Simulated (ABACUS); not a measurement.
# RuN (F-43m) in ABACUS: notebook

Aim: see how the results for RuN move with the level of theory and the settings. Levels: LDA+U, PBEsol+U. Tasks: single point.

All numbers are computed with ABACUS 3.10.1; they aren't measurements. Logs are shortened: lines on timing, memory, paths and dates and some standing lists are left out, and cuts for length are marked.

## Step 1: The structure

The structure is cubic, space group F-43m (No. 216). The conventional cell has a = 4.895 Å, b = 4.895 Å, c = 4.895 Å, α = 90.00°, β = 90.00°, γ = 90.00°. Around Ru (site symmetry -43m) lie 4 N at 2.12 Å. Around N (site symmetry -43m) lie 4 Ru at 2.12 Å.

The cell comes from a database or a generator and needn't be the stable form of this composition.

## Step 2: Single point, LDA+U, collinear spin, ferromagnetic start

File INPUT:

```
INPUT_PARAMETERS
suffix              RuN
calculation         scf
basis_type          lcao
pseudo_dir          ./
orbital_dir         ./
symmetry            -1
dft_functional      pz
ecutwfc             100
pseudo_rcut         10
nspin               2
nbands              16
ks_solver           genelpa
smearing_method     gauss
smearing_sigma      0.00367493
scf_thr             1e-07
scf_nmax            100
mixing_type         broyden
mixing_beta         0.4
cal_force           1
cal_stress          1
dft_plus_u          1
orbital_corr        2 -1
hubbard_u           3 0
omc                 1
out_mul             1
out_chg             1
```

File STRU:

```
ATOMIC_SPECIES
Ru 101.0700 Ru.upf
N 14.0070 N.upf

NUMERICAL_ORBITAL
Ru_confined-atom_7au_3s2p2d1f.orb
N_confined-atom_6au_2s2p1d.orb

LATTICE_CONSTANT
1.8897261246

LATTICE_VECTORS
0.0000000000 2.4474395000 2.4474395000
2.4474395000 0.0000000000 2.4474395000
2.4474395000 2.4474395000 0.0000000000

ATOMIC_POSITIONS
Direct

Ru
0.0
1
0.0000000000 0.0000000000 0.0000000000 1 1 1 mag 1

N
0.0
1
0.2500000000 0.2500000000 0.2500000000 1 1 1 mag 0
```

File KPT:

```
K_POINTS
0
Gamma
6 6 6 0 0 0
```

File initial_onsite.dm:

```
atoms  0
L  2
zeta  0
spin  0
  1.00000000   0.00000000  -0.00000000   0.00000000  -0.00000000
  0.00000000   1.00000000  -0.00000000  -0.00000000  -0.00000000
 -0.00000000  -0.00000000   1.00000000  -0.00000000  -0.00000000
  0.00000000  -0.00000000  -0.00000000   1.00000000  -0.00000000
 -0.00000000  -0.00000000  -0.00000000  -0.00000000   1.00000000
spin  1
  0.00000000   0.00000000   0.00000000   0.00000000   0.00000000
  0.00000000   0.00000000   0.00000000   0.00000000   0.00000000
  0.00000000   0.00000000   0.00000000   0.00000000   0.00000000
  0.00000000   0.00000000   0.00000000   0.00000000   0.00000000
  0.00000000   0.00000000   0.00000000   0.00000000   0.00000000
```

Potentials or basis: PseudoDojo NC SR 0.4.1 LDA standard, DZP LCAO (the cutoffs set its grid).

Command:

```sh
$ OMP_NUM_THREADS=1 mpirun -np 4 abacus > log
```

running log:

```text
ABACUS v3.10.1

               Atomic-orbital Based Ab-initio Computation at UStc

 ------------------------------------------------------------------------------------

 READING GENERAL INFORMATION
                           global_out_dir = OUT.RuN/
                           global_in_card = INPUT
                               pseudo_dir = ./
                              orbital_dir = ./
                                    DSIZE = 4
                                    GSIZE = 1

 READING UNITCELL INFORMATION
                                    ntype = 2
                  lattice constant (Bohr) = 1.88973
              lattice constant (Angstrom) = 1

 READING ATOM TYPE 1
                               atom label = Ru
                      L=0, number of zeta = 3
                      L=1, number of zeta = 2
                      L=2, number of zeta = 2
                      L=3, number of zeta = 1
             number of atom for this type = 1
               magnetization of element 1 = 1

 READING ATOM TYPE 2
                               atom label = N
                      L=0, number of zeta = 2
                      L=1, number of zeta = 2
                      L=2, number of zeta = 1
             number of atom for this type = 1
               magnetization of element 2 = 0

                        TOTAL ATOM NUMBER = 2
DIRECT COORDINATES
    atom                   x                   y                   z     mag                  vx                  vy                  vz
taud_Ru1            0.0000000000        0.0000000000        0.0000000000  1.0000        0.0000000000        0.0000000000        0.0000000000
taud_N1            0.2500000000        0.2500000000        0.2500000000  0.0000        0.0000000000        0.0000000000        0.0000000000

                          Volume (Bohr^3) = 197.862
                             Volume (A^3) = 29.3201

 Lattice vectors: (Cartesian coordinate: in unit of a_0)
                   +0            +2.44744            +2.44744
             +2.44744                  +0            +2.44744
             +2.44744            +2.44744                  +0
 Reciprocal vectors: (Cartesian coordinate: in unit of 2 pi/a_0)
            -0.204295           +0.204295           +0.204295
            +0.204295           -0.204295           +0.204295
            +0.204295           +0.204295           -0.204295
 The esolver type has been set to : ksdft_lcao

                PAO radial cut off (Bohr) = 10

 Read in pseudopotential file is Ru.upf
                     pseudopotential type = NC
          exchange-correlation functional = SLAPWNOGXNOGC
                 nonlocal core correction = 1
                        valence electrons = 16
                                     lmax = 2
                           number of zeta = 4
                     number of projectors = 6
                           L of projector = 0
                           L of projector = 0
                           L of projector = 1
                           L of projector = 1
                           L of projector = 2
                           L of projector = 2
 XC functional updated to : pz
          exchange-correlation functional = PZ
                PAO radial cut off (Bohr) = 10

 Read in pseudopotential file is N.upf
                     pseudopotential type = NC
          exchange-correlation functional = SLAPWNOGXNOGC
                 nonlocal core correction = 1
                        valence electrons = 5
                                     lmax = 1
                           number of zeta = 2
                     number of projectors = 4
                           L of projector = 0
                           L of projector = 0
                           L of projector = 1
                           L of projector = 1
 XC functional updated to : pz
          exchange-correlation functional = PZ
     initial pseudo atomic orbital number = 14
 The readin total magnetization is 1

 SETUP THE ELECTRONS NUMBER
            electron number of element Ru = 16
      total electron number of element Ru = 16
             electron number of element N = 5
       total electron number of element N = 5
            AUTOSET number of electrons:  = 21
                           occupied bands = 11
                                   NLOCAL = 39
                                   NBANDS = 16
                                   NBANDS = 16
                                   NLOCAL = 39

%%%%%%%%%%%%%%%%%%%%%%%%%%%%%%%%%%%%%%%%%%%%%%%%%%%%%%%%%%%%%%%%%%%%%%%%%%%%%%%%%%%%%%%%%%%%%%%%%%%%%%%%%%
 Warning: the number of valence electrons in pseudopotential > 8 for Ru: [Kr] 4d7 5s1
 Pseudopotentials with additional electrons can yield (more) accurate outcomes, but may be less efficient.
 If you're confident that your chosen pseudopotential is appropriate, you can safely ignore this warning.
%%%%%%%%%%%%%%%%%%%%%%%%%%%%%%%%%%%%%%%%%%%%%%%%%%%%%%%%%%%%%%%%%%%%%%%%%%%%%%%%%%%%%%%%%%%%%%%%%%%%%%%%%%

 SETUP THE PLANE WAVE BASIS
 energy cutoff for charge/potential (unit:Ry) = 400
            fft grid for charge/potential = [ 45, 45, 45 ]
                        fft grid division = [ 3, 3, 3 ]
        big fft grid for charge/potential = [ 15, 15, 15 ]
                                     nbxx = 900
                                     nrxx = 24300

 SETUP PLANE WAVES FOR CHARGE/POTENTIAL
                    number of plane waves = 26565
                         number of sticks = 1165

 PARALLEL PW FOR CHARGE/POTENTIAL
     PROC   COLUMNS(POT)             PW
        1            294           6641
        2            291           6642
        3            290           6641
        4            290           6641
 --------------- sum -------------------
        4           1165          26565
                            number of |g| = 287
                                  max |g| = 36.0603
                                  min |g| = 0.333892

----------- Double Check Mixing Parameters Begin ------------
mixing_type: broyden
mixing_beta: 0.4
mixing_gg0: 1
mixing_gg0_min: 0.1
mixing_beta_mag: 1.6
mixing_gg0_mag: 0
mixing_ndim: 8
----------- Double Check Mixing Parameters End ------------

 SETUP K-POINTS
                                    nspin = 2
                   Input type of k points = Monkhorst-Pack(Gamma)
                                   nkstot = 216
K-POINTS DIRECT COORDINATES
 KPOINTS    DIRECT_X    DIRECT_Y    DIRECT_Z  WEIGHT
       1  0.00000000  0.00000000  0.00000000  0.0046
       2  0.16666667  0.00000000  0.00000000  0.0046
       3  0.33333333  0.00000000  0.00000000  0.0046
       4  0.50000000  0.00000000  0.00000000  0.0046
       5  0.66666667  0.00000000  0.00000000  0.0046
       6  0.83333333  0.00000000  0.00000000  0.0046
[... 22 lines left out ...]
      29  0.66666667  0.66666667  0.00000000  0.0046
      30  0.83333333  0.66666667  0.00000000  0.0046
[... 186 further k points ...]

           k-point number in this process = 216
       minimum distributed K point number = 216
                             nks(nspin=2) = 432
                          nkstot(nspin=2) = 432

[... K-POINTS CARTESIAN COORDINATES: 432 rows ...]

[... K-POINTS DIRECT COORDINATES: 432 rows ...]

 SETUP PLANE WAVES FOR WAVE FUNCTIONS
     energy cutoff for wavefunc (unit:Ry) = 100
              fft grid for wave functions = [ 45, 45, 45 ]
                    number of plane waves = 4645
                         number of sticks = 367

 PARALLEL PW FOR WAVE FUNCTIONS
     PROC   COLUMNS(POT)             PW
        1             91           1161
        2             92           1161
        3             92           1161
        4             92           1162
 --------------- sum -------------------
        4            367           4645

 SET NONLOCAL PSEUDOPOTENTIAL PROJECTORS
 SET NONLOCAL PSEUDOPOTENTIAL PROJECTORS
 max number of nonlocal projetors among all species is 6

 -------------------------------------------
 SELF-CONSISTENT
 -------------------------------------------

 SETUP SEARCHING RADIUS FOR PROGRAM TO SEARCH ADJACENT ATOMS
                  longest orb rcut (Bohr) = 7
   longest nonlocal projector rcut (Bohr) = 1.42
                     search radius (Bohr) = 16.8
              searching radius is (Bohr)) = 16.8
         searching radius unit is (Bohr)) = 1.89
                         PeriodicBoundary = 1
                        Radius(unit:lat0) = 8.91
                                   glayer = [ 5, 5, 5 ]
                             glayer_minus = [ 4, 4, 4 ]

Find the coordinate range of the input atom(unit:lat0).
                                  min_tau = [ -19.6, -19.6, -19.6 ]
                                  max_tau = [ 20.8, 20.8, 20.8 ]
                                BoxNumber = [ 9, 9, 9 ]

 SETUP EXTENDED REAL SPACE GRID FOR GRID INTEGRATION
                          real space grid = [ 45, 45, 45 ]
                 big cell numbers in grid = [ 15, 15, 15 ]
             meshcell numbers in big cell = [ 3, 3, 3 ]
                        extended fft grid = [ 20, 20, 20 ]
                dimension of extened grid = [ 56, 56, 56 ]
                            UnitCellTotal = 125
              Atom number in sub-FFT-grid = 2
    Local orbitals number in sub-FFT-grid = 39
                                ParaV.nnr = 28422
                                 init_chg = atomic

 LCAO ALGORITHM --------------- ION=   1  ELEC=   1--------------------------------
//=========================L(S)DA+U===========================//
atom_type=0  L=2  chi=0    U=3eV
Local occupation matrices
atoms  0
L  2
zeta  0
eigenvalues  0
  1.00000000  1.00000000  1.00000000  1.00000000  1.00000000  5.00000000
eigenvalues  1
  0.00000000  0.00000000  0.00000000  0.00000000  0.00000000  0.00000000
atomic mag: 0 5.00000000
//=======================================================//
          total magnetism (Bohr mag/cell) = 3.12831865
       absolute magnetism (Bohr mag/cell) = 3.12908016
                        nelec for spin up = 12.06415933
[... 1109 lines left out ...]
 Density error is 0.000000085362
----------------------------------------------------------
     Energy           Rydberg                 eV
----------------------------------------------------------
 E_KohnSham     -222.6087715118      -3028.7477173411
 E_KS(sigma->0) -222.6086742617      -3028.7463941846
 E_Harris       -222.6087717048      -3028.7477199659
 E_band         -16.1347587938       -219.5246554514
 E_one_elec     -78.6378698749       -1069.9231088815
 E_Hartree      48.3651319904        658.0413795920
 E_xc           -39.6070250405       -538.8812213801
 E_Ewald        -153.1523189556      -2083.7441997094
 E_entropy(-TS) -0.0001945004        -0.0026463130
 E_descf        0.0000000000         0.0000000000
 E_exx          0.0000000000         0.0000000000
 E_Fermi        0.8572790195         11.6638794410
----------------------------------------------------------

 charge density convergence is achieved
 final etot is -3028.74771734111 eV
 EFERMI = 11.66387944096 eV

 STATE ENERGY(eV) AND OCCUPATIONS    NSPIN == 2
SPIN UP :
 1/216 kpoint (Cartesian) = 0.00000 0.00000 0.00000 (839 pws)
       1     -60.894068       0.004630
       2     -30.905047       0.004630
       3     -30.905047       0.004630
       4     -30.905047       0.004630
       5      -3.232829       0.004630
       6       6.404968       0.004630
[... 8 lines left out ...]
      15      25.393030       0.000000
      16      25.393030       0.000000
[... 76 lines left out ...]
       3     -30.908300       0.004630
       4     -30.908300       0.004630
       5      -3.054621       0.004630
       6       6.231335       0.004630
[... 8 lines left out ...]
      15      23.221503       0.000000
      16      25.666187       0.000000

[... levels at 426 further k points ...]

-------------------------------------------------
 Total Magnetism (uB)
-------------------------------------------------
                        Ru1         0.1029889377
                         N1         0.0107982281
-------------------------------------------------

 correction force for each atom along direction 1 is -0.000000
 correction force for each atom along direction 2 is -0.000000
 correction force for each atom along direction 3 is 0.000000
------------------------------------------------------------------------------------------
 TOTAL-FORCE (eV/Angstrom)
------------------------------------------------------------------------------------------
                       Ru1         0.0000000000         0.0000000000         0.0000000000
                        N1         0.0000000000         0.0000000000         0.0000000000
------------------------------------------------------------------------------------------

----------------------------------------------------------------
 TOTAL-STRESS (KBAR)
----------------------------------------------------------------
      -418.3667379769        -0.0000000001        -0.0000000000
        -0.0000000001      -418.3667379766         0.0000000001
        -0.0000000000         0.0000000001      -418.3667379762
----------------------------------------------------------------
 TOTAL-PRESSURE: -418.366738 KBAR

 --------------------------------------------
 !FINAL_ETOT_IS -3028.7477173411125477 eV
 --------------------------------------------
```

Run time: 33 s. Hardware: 4 MPI ranks of AMD EPYC 9R45 (Zen 5), shared host; peak memory 0.68 GiB.

Results:

* Free energy: -3028.7477 eV
* Pressure: -41.8 GPa
* Band gap on the k mesh: none (metal or under the smearing width)
* Net moment: 0.11 μB per cell
* Absolute moment: 0.11 μB per cell
* Site moments: Ru +0.10; N +0.01 μB
* Mulliken charges: Ru +0.29; N -0.29 e

Eigenvalues of the final occupation matrices:
```
     site  spin  trace               eigenvalues
atom 1 Ru     1   3.02  0.47 0.47 0.47 0.81 0.81
atom 1 Ru     2   2.93  0.44 0.44 0.44 0.80 0.80
```

Caveat: the k mesh is coarse (spacing up to 0.37 Å⁻¹), so the values aren't converged; the atomic orbitals were generated for these runs and aren't a published set; Mulliken charges move with the basis; the pressure on the cell as given is tens of GPa; the basis of atomic orbitals isn't converged, which shifts pressures, moduli and gaps.

(Continued in part 2 of 2.)
